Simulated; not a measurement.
# RbCl: response at fixed volumes, part 2 of 2

Aim: for RbCl, find the volume at zero pressure and compute its response at set volumes.

DFT LDA, scalar-relativistic, plane waves, PAW. The steps go on from the part before. The cell was made up by rule, so the compound may not exist in this form.

### Step 9. Single point at 1.020 V0

Input file input.yaml:

```yaml
crystal:
  lattice:
    - [3.8131, 0.0, 0.0]
    - [0.0, 3.8131, 0.0]
    - [0.0, 0.0, 3.8131]
  atoms:
    - { symbol: Rb, position: [0.0, 0.0, 0.0] }
    - { symbol: Cl, position: [0.5, 0.5, 0.5] }
basis:
  ecutwfc: 420
kpoints:
  mp_grid: { grid: [6, 6, 6] }
hamiltonian:
  xc: lda
scf:
  occupations: { method: gaussian, width: 0.02 }
output:
  forces: true
  stress: true
  eigenvalues: true
```

Launch:

```console
dft run input.yaml --threads 1 --pin off --max-ram 1228MiB --backend cpu --events-out ev --progress --plain --runs-dir out
```

The log of the run, cut to the lines that bear on the results:

```text
Warning: RAYON_NUM_THREADS=1 ignored (pool sized by the plan → 1); use --threads N
[...]
Pseudopotentials: kind: paw
Pseudopotential: Rb, paw, valence charge 9, recommended cutoff 420 eV (normal), Rb.paw
Pseudopotential: Cl, paw, valence charge 7, recommended cutoff 420 eV (normal), Cl.paw
Functional definition: SPW92
[...]
Crystal: 2 atoms, lattice volume = 55.441 Å³
Basis set: ecut = 420 eV, 1045 PW (Γ)
Bands: 12, of which v1, the nominal top of the filled ones, is band 8 counted from 1 (7 counted from 0)
Symmetry: 48 space group operations
Space group: Pm-3m (ITA 221), of the structure as read, at distance tolerance 3.8e-5 Å
k-points: 20 of 216
[...]
SCF iter   1: F=—  HF=-4218.756579 eV  |F-HF|=—  |Δ(HF+E_count)|=         —  Δρ=6.52e-3  dr2=2.56e-2  ethr=1.77e-3  ⟨swp⟩=8.3  Hψ=1732  notcnv=0
[...]
SCF iter   6: F=-4218.749247 eV  HF=-4218.749247 eV  |F-HF|=8.89e-10  |Δ(HF+E_count)|=   4.12e-9  Δρ=2.13e-6  dr2=1.51e-9  ethr=9.42e-11  ⟨swp⟩=2.7  Hψ=909  notcnv=0
[...]
SCF converged after 6 iterations
Free energy (F): -4218.749247 eV
[...]
E sigma→0 (E₀):  -4218.749247 eV
Fermi energy:    5.656645 eV
[...]
--- Forces (eV/Å), atoms counted from 1 ---
  atom   1  Rb     0.00000000    -0.00000000     0.00000000
  atom   2  Cl     0.00000000    -0.00000000     0.00000000
[...]
--- Stress (GPa, compression-positive) ---
       -0.562318      -0.000000       0.000000
        0.000000      -0.562318       0.000000
        0.000000       0.000000      -0.562318
  P = ⅓ Tr σ = -0.5623 GPa (-5.623 kbar)
--- Band table (eV; the first three rows and the last of 20) ---
  k-point 0: bands = ["-21.1722", "-9.3163", "-5.0440", "-5.0440", "-5.0440", "3.0870", "3.0870", "3.0870", "8.1481", "8.9979", "8.9979", "14.3014"]
[...]
```

Wall time 1.9 s (1 thread of Arm Neoverse N1, shared host); peak memory 0.27 GiB.

### Step 10. Changing settings: mp_grid.grid [8, 8, 8], accuracy medium

input.yaml: that of step 9 with these lines changed.

```diff
@@ -11,3 +11,3 @@
 kpoints:
-  mp_grid: { grid: [6, 6, 6] }
+  mp_grid: { grid: [8, 8, 8] }
 hamiltonian:
@@ -18,3 +18,4 @@
   forces: true
+  eigenvalues: true
   stress: true
-  eigenvalues: true
+accuracy: medium
```

Launch:

```console
dft run input.yaml --threads 1 --pin off --max-ram 1228MiB --backend cpu --events-out ev --progress --plain --runs-dir out
```

The log of the run, cut to the lines that bear on the results:

```text
Warning: RAYON_NUM_THREADS=1 ignored (pool sized by the plan → 1); use --threads N
[...]
Pseudopotentials: kind: paw
Pseudopotential: Rb, paw, valence charge 9, recommended cutoff 420 eV (normal), Rb.paw
Pseudopotential: Cl, paw, valence charge 7, recommended cutoff 420 eV (normal), Cl.paw
Functional definition: SPW92
[...]
Crystal: 2 atoms, lattice volume = 55.441 Å³
Basis set: ecut = 420 eV, 1045 PW (Γ)
Bands: 12, of which v1, the nominal top of the filled ones, is band 8 counted from 1 (7 counted from 0)
Symmetry: 48 space group operations
Space group: Pm-3m (ITA 221), of the structure as read, at distance tolerance 3.8e-5 Å
k-points: 35 of 512
[...]
SCF iter   1: F=—  HF=-4218.756597 eV  |F-HF|=—  |Δ(HF+E_count)|=         —  Δρ=6.48e-3  dr2=2.52e-2  ethr=1.77e-3  ⟨swp⟩=8.3  Hψ=3020  notcnv=0
[...]
SCF iter   6: F=-4218.749290 eV  HF=-4218.749290 eV  |F-HF|=1.23e-9  |Δ(HF+E_count)|=   4.37e-9  Δρ=2.37e-6  dr2=1.98e-9  ethr=9.84e-11  ⟨swp⟩=3.0  Hψ=1650  notcnv=0
[...]
SCF converged after 6 iterations
Free energy (F): -4218.749290 eV
[...]
E sigma→0 (E₀):  -4218.749290 eV
Fermi energy:    5.656589 eV
[...]
--- Forces (eV/Å), atoms counted from 1 ---
  atom   1  Rb     0.00000000    -0.00000000    -0.00000000
  atom   2  Cl     0.00000000    -0.00000000    -0.00000000
[...]
--- Stress (GPa, compression-positive) ---
       -0.562814       0.000000       0.000000
       -0.000000      -0.562814       0.000000
        0.000000       0.000000      -0.562814
  P = ⅓ Tr σ = -0.5628 GPa (-5.628 kbar)
--- Band table (eV; the first three rows and the last of 35) ---
  k-point 0: bands = ["-21.1722", "-9.3164", "-5.0440", "-5.0440", "-5.0440", "3.0870", "3.0870", "3.0870", "8.1481", "8.9979", "8.9979", "14.3014"]
[...]
```

It took 2.7 s on 1 thread of Arm Neoverse N1, shared host; peak memory 0.28 GiB.

```csv
run,ending,energy change,pressure (GPa),gap (eV),force (eV/Å),cycles,time
step 9,converged,0,-0.6,4.98,0.00,6,1.9 s
variant,converged,0.0 meV/atom,-0.6,4.98,0.00,6,2.7 s
```

Changing the k-point mesh and accuracy level leaves the energy as it was (0.0 meV/atom). Cost: 2.7 s against 1.9 s.

### Step 11. Phonons at Γ at 1.020 V0

input.yaml: that of step 9 with these lines changed.

```diff
@@ -15,6 +15,9 @@
 scf:
-  occupations: { method: gaussian, width: 0.02 }
+  occupations: { method: fixed }
 output:
-  forces: true
-  stress: true
   eigenvalues: true
+phonons:
+  method: dfpt
+  dielectric: true
+  rigid_motions: translations
+  eigenvectors: true
```

Launch:

```console
dft run input.yaml --threads 1 --pin off --max-ram 1228MiB --backend cpu --events-out ev --progress --plain --runs-dir out
```

The log of the run:

```text
Warning: RAYON_NUM_THREADS=1 ignored (pool sized by the plan → 1); use --threads N
Engine: dft, aarch64-unknown-linux-gnu
Pseudopotentials: kind: paw
Pseudopotential: Rb, paw, valence charge 9, recommended cutoff 420 eV (normal), Rb.paw
Pseudopotential: Cl, paw, valence charge 7, recommended cutoff 420 eV (normal), Cl.paw
Functional definition: SPW92
  exchange = slater_x
  correlation = pw_c
Crystal: 2 atoms, lattice volume = 55.441 Å³
Basis set: ecut = 420 eV, 1045 PW (Γ), exchange–correlation on 54×54×54 points (8 copies of the dense FFT grid, shifted against one another)
Bands: 12, of which v1, the nominal top of the filled ones, is band 8 counted from 1 (7 counted from 0)
Symmetry: 48 space group operations
k-points: 40 of 216 (irreducible under 8 space group operations, time reversal used)
Non-local potential: Rb, projectors of the file, l = 0: 3, l = 1: 2, l = 2: 2
Non-local potential: Cl, projectors of the file, l = 0: 2, l = 1: 2, l = 2: 2
PAW form: soft (Blöchl's): semilocal exchange-correlation on the pseudo side does not see the compensation charge
PAW frozen core: Rb, regenerated for the run's functional, and the local potential with it (the file was generated under x = pbe(κ = 0.804, μ = 0.2195149727645171), c = pbe(β = 0.06672455060314922))
PAW frozen core: Cl, regenerated for the run's functional, and the local potential with it (the file was generated under x = pbe(κ = 0.804, μ = 0.2195149727645171), c = pbe(β = 0.06672455060314922))
PAW one-centre angular grid: Rb, 110 points (default); XC on 64 Gauss nodes
PAW one-centre angular grid: Cl, 110 points (default); XC on 64 Gauss nodes
Initial density: superposition of atomic densities (neutral atoms: chi_scale 0, normalization atom), corrected by the library's trained network
Initial wavefunctions: pseudopotential atomic-orbital guess
Functional: x = slater, c = lda
SCF iter   1: F=—  HF=-4218.756587 eV  |F-HF|=—  |Δ(HF+E_count)|=         —  Δρ=6.52e-3  dr2=2.56e-2  ethr=1.77e-3  ⟨swp⟩=6.3  Hψ=2777  notcnv=0  defer=69
preconditioner: auto → none  [insulator: Δε(μ)=4.851 eV  Ē_g=13.842 eV  n_scr=6 (ndim 8)  ℏωp=18.7 eV  f_vac=0.000  ε∞_Penn≈2.8]
SCF iter   2: F=—  HF=-4218.749952 eV  |F-HF|=—  |Δ(HF+E_count)|=   6.63e-3  Δρ=2.94e-3  dr2=2.46e-3  ethr=1.60e-4  ⟨swp⟩=2.4  Hψ=1040  notcnv=0  defer=74
SCF iter   3: F=—  HF=-4218.749347 eV  |F-HF|=—  |Δ(HF+E_count)|=   6.05e-4  Δρ=1.23e-3  dr2=4.62e-4  ethr=1.54e-5  ⟨swp⟩=2.1  Hψ=700  notcnv=0  defer=74
SCF iter   4: F=—  HF=-4218.749246 eV  |F-HF|=—  |Δ(HF+E_count)|=   1.00e-4  Δρ=4.70e-5  dr2=4.46e-7  ethr=2.89e-6  ⟨swp⟩=1.0  Hψ=487  notcnv=0  defer=68
SCF iter   5: F=—  HF=-4218.749247 eV  |F-HF|=—  |Δ(HF+E_count)|=   6.64e-7  Δρ=9.93e-6  dr2=1.52e-8  ethr=2.79e-9  ⟨swp⟩=3.0  Hψ=970  notcnv=0  defer=31
SCF iter   6: F=—  HF=-4218.749247 eV  |F-HF|=—  |Δ(HF+E_count)|=   4.48e-9  Δρ=2.12e-6  dr2=1.50e-9  ethr=9.51e-11  ⟨swp⟩=2.1  Hψ=756  notcnv=0  defer=31
SCF iter   7: F=-4218.749247 eV  HF=-4218.749247 eV  |F-HF|=1.18e-11  |Δ(HF+E_count)|=  3.98e-10  Δρ=2.19e-7  dr2=2.56e-11  ethr=1.00e-12  ⟨swp⟩=8.3  Hψ=3607  notcnv=0
SCF 1 converged in 7 iterations: F = -4218.749247 eV  dr2 = 2.56e-11
DFPT response loops at Γ: preconditioner auto → none (the input reference at scf.mixing.eps_inf says where Resta's filter doesn't serve); β = 0.50; Broyden in place of MSR1
── the response to a field inside a basis, on 6×6×6 k-points: an SCF that follows is theirs, and a resumed run solves both again ──
Bands: 9, of which v1, the nominal top of the filled ones, is band 8 counted from 1 (7 counted from 0)
k-points: 10 of 216
Initial density: handed on by an earlier stage of this run
Initial wavefunctions: pseudopotential atomic-orbital guess (no wavefunctions were taken with the density)
Eigensolver: Dense (10 Hₖ)
SCF iter   1: F=—  HF=-4218.748545 eV  |F-HF|=—  |Δ(HF+E_count)|=         —  Δρ=6.68e-5  dr2=3.43e-7  ethr=1.00e-1
preconditioner: auto → none  [insulator: Δε(μ)=5.692 eV  Ē_g=12.783 eV  n_scr=6 (ndim 8)  ℏωp=18.7 eV  f_vac=0.000  ε∞_Penn≈3.1]
SCF iter   2: F=-4218.748546 eV  HF=-4218.748545 eV  |F-HF|=3.96e-8  |Δ(HF+E_count)|=   1.01e-7  Δρ=3.37e-5  dr2=7.98e-8  ethr=2.14e-9
SCF 1 converged in 2 iterations: F = -4218.748546 eV  dr2 = 7.98e-8
DFPT response loops at Γ: mixed as the last ones told, above
SCF converged after 7 iterations
Free energy (F): -4218.749247 eV
Harris-Foulkes:  -4218.749247 eV  (|F-HF|=1.18e-11)
Internal energy: -4218.749247 eV  (E = F + TS)
E sigma→0 (E₀):  -4218.749247 eV
Fermi energy:    3.165091 eV
--- Per-component energies (eV) ---
  E_band       = -77.562769
  E_kinetic    = 355.332136
  E_local      = -676.794194  (includes V_loc(G=0)·N_el)
  E_nonlocal   = 207.580552
  E_hartree    = 166.832801
  E_xc         = -236.059111
  E_vxc        = -259.255908  (∫ρ·V_xc dr)
  E_paw        = -3148.861022  (= ΣΔE_a)
  E_vpaw       = -38.091166  (= ΣTr[D̂ρ^β])
  E_aug_tail   = 0.000098  (compensation charges beyond the density's cutoff)
  E_ewald      = -887.242259
  E_core_change = 0.461751  (= ΣΔE_core)
  E_smearing   = -0.000000  (= −TS)
  E_closure    = 0.000000  (closes the sum)
  Σ components = -4218.749247   (vs F -4218.749247, Δ=0.00e0)
--- Band table (eV; the first three rows and the last of 40) ---
  k-point 0: bands = ["-21.1721", "-9.3163", "-5.0440", "-5.0440", "-5.0440", "3.0870", "3.0870", "3.0870", "8.1481", "8.9979", "8.9979", "14.3014"]
  k-point 1: bands = ["-21.1583", "-9.3300", "-5.1183", "-5.0181", "-5.0181", "2.5427", "3.0438", "3.0438", "8.8842", "9.2406", "9.7139", "14.1207"]
  k-point 2: bands = ["-21.1302", "-9.3641", "-5.2396", "-4.9653", "-4.9653", "1.6918", "2.9534", "2.9534", "9.9140", "10.4106", "11.1902", "13.7346"]
  k-point 39: bands = ["-21.0200", "-8.9078", "-5.4784", "-5.4784", "-5.4784", "1.6578", "1.6578", "1.6578", "12.9317", "12.9317", "12.9317", "13.2025"]
--- Phonons (Γ-DFPT): 2 representative perturbations + reference, on 40 of 216 k-points (Σ response iterations 6) ---
  k mesh reduced under 8 symmetry operations, with k and −k counted as one. Each operation leaves every solved perturbation unchanged. A smaller set is not considered because the run solves the response to a homogeneous field
  ASR residual: 1.052e-4 → 0.000e0 eV/Å²; symmetrization residual: 4.834e-6 eV/Å²
  ASR residual per site (eV/Å²): 7.92e-5 1.05e-4
  Γ frequencies (cm⁻¹): 0.00 0.00 0.00 112.41 112.41 112.41
  ε∞ (high-frequency dielectric tensor):
        2.867875    -0.000000     0.000000
       -0.000000     2.867875     0.000000
        0.000000     0.000000     2.867875
  ε⁰ (static dielectric tensor: ions relaxed, cell fixed):
        7.130317    -0.000000     0.000000
       -0.000000     7.130317     0.000000
        0.000000     0.000000     7.130317
  ε⁰ − ε∞ (ionic part):
        4.262442    -0.000000     0.000000
       -0.000000     4.262442     0.000000
        0.000000     0.000000     4.262442
  softest optical mode at Γ: 112.41 cm⁻¹; the repairs (sum rule, projections) moved no ω² at Γ by more than (1.01 cm⁻¹)²
  Born effective charges Z* (e; rows j = field, columns β = displacement):
    site 0:
         1.23309   -0.00000    0.00000
        -0.00000    1.23309    0.00000
         0.00000    0.00000    1.23309
    site 1:
        -1.23309    0.00000    0.00000
         0.00000   -1.23309    0.00000
         0.00000    0.00000   -1.23309
  Z* charge neutrality: 1.521e-3 e pre-enforcement
  solved inside a basis spanned on kpoints, on 6×6×6 k-points, its susceptibility summed on 10×10×10: ε∞ is read to err by 6.1e-3, Z* by 1.0e-2 e (field_mesh: kpoints solves on kpoints); Z* is corrected for what the basis lacks
  optical modes at Γ without the LO–TO term, one row a degenerate level:
      ω (cm⁻¹)  modes    IR ((D/Å)²/amu)
        112.41      3             4.2000
  optical modes at Γ + LO–TO along q̂ = [1.0000, 0.0000, 0.0000]:
      ω (cm⁻¹)  modes    IR ((D/Å)²/amu)
        112.41      2             2.8000
        177.24      1             1.4000
  optical modes at Γ + LO–TO along q̂ = [0.0000, 1.0000, 0.0000]:
      ω (cm⁻¹)  modes    IR ((D/Å)²/amu)
        112.41      2             2.8000
        177.24      1             1.4000
  optical modes at Γ + LO–TO along q̂ = [0.0000, 0.0000, 1.0000]:
      ω (cm⁻¹)  modes    IR ((D/Å)²/amu)
        112.41      2             2.8000
        177.24      1             1.4000
```

It took 29 s on 1 thread of Arm Neoverse N1, shared host; peak memory 0.39 GiB.

Optical levels at the zone centre, without the three acoustic modes and without the macroscopic field of LO modes (i: imaginary):

```csv
cm⁻¹,modes,IR intensity ((D/Å)²/amu)
112,3,4.20
```

Displacements in the lowest optical mode (112 cm⁻¹), eigenvector over the root of the mass, scaled so that the longest move is 1. It is one member of a degenerate level, so its direction within the level is arbitrary.

```csv
atom,x,y,z
Rb1,0.00,0.00,0.41
Cl2,0.00,0.00,-1.00
```

Diagonal Born charges in e, distinct sites:

```csv
atom,Z*xx,Z*yy,Z*zz,mean
Rb1,1.23,1.23,1.23,1.23
Cl2,-1.23,-1.23,-1.23,-1.23
```

Each polar mode adds Δε = (4.92064×10⁷/V)·S/ν² along x (S its oscillator strength in e²/amu, ν in cm⁻¹, V = 55.44 Å³):

```csv
ν (cm⁻¹),S_xx,Δε
112.4,0.0607,4.26
```

The sum is 4.26; with ε∞,xx = 2.87 that makes 7.13, and the run's static tensor has 7.13.

For a wave vector along x the longitudinal modes lie at 177 cm⁻¹. The Lyddane–Sachs–Teller product Π(ν_LO/ν_TO)² = 2.49 matches ε0/ε∞ = 2.49.

### Step 12. Volume by volume

Pressures: 1.1, -0.6 GPa. Modes by rank, without the LO field; the k mesh follows the cell.

|  | 0.962 V0 | 1.020 V0 |
| --- | --- | --- |
| volume (Å³/atom) | 26.15 | 27.72 |
| gap on the mesh (eV) | 5.31 | 4.98 |
| ε∞, mean | 2.96 | 2.87 |
| ε0, mean | 6.2 | 7.1 |
| mode 1 (cm⁻¹) | 132 | 112 |

### Step 13. Outcome

The summary covers parts 1 to 2.

| quantity | value |
| --- | --- |
| reference volume V0, last point of the coarse search | 27.18 Å³/atom at 0.0 GPa |
| pressure, gap at 0.962 V0 | 1.1 GPa, 5.31 eV |
| optical modes at Γ (without the LO field) at 0.962 V0 | 132 cm⁻¹ |
| ε∞, principal values at 0.962 V0 | 2.96 |
| ε0 with the ions free at 0.962 V0 | 6.2 |
| mean Born charges at 0.962 V0 | Rb +1.23, Cl -1.23 e |
| LO modes for q along x at 0.962 V0 | 192 cm⁻¹ |
| pressure, gap at 1.020 V0 | -0.6 GPa, 4.98 eV |
| optical modes at Γ (without the LO field) at 1.020 V0 | 112 cm⁻¹ |
| ε∞, principal values at 1.020 V0 | 2.87 |
| ε0 with the ions free at 1.020 V0 | 7.1 |
| mean Born charges at 1.020 V0 | Rb +1.23, Cl -1.23 e |
| LO modes for q along x at 1.020 V0 | 177 cm⁻¹ |
| step 7, run with mp_grid.grid [9, 9, 9], xc r2scan, ecutwfc left out (against step 6) | converged; the pressure goes from 1.1 to 4.6 GPa; the gap on the mesh goes from 5.31 to 6.63 eV |
| step 10, run with mp_grid.grid [8, 8, 8], accuracy medium (against step 9) | 0.0 meV/atom |

No zone-centre mode at 0.962 V0 is imaginary. That tests stability at Γ alone. The ions give 52 % of the static dielectric constant at 0.962 V0. All optical modes at Γ at 1.020 V0 are real. The ions give 60 % of the static dielectric constant at 1.020 V0. From the smallest to the largest volume the highest mode goes from 132 to 112 cm⁻¹ and the lowest from 132 to 112 cm⁻¹.

The gaps are Kohn-Sham values of a semilocal functional, not quasiparticle or optical gaps. Such gaps usually fall short of the measured ones.
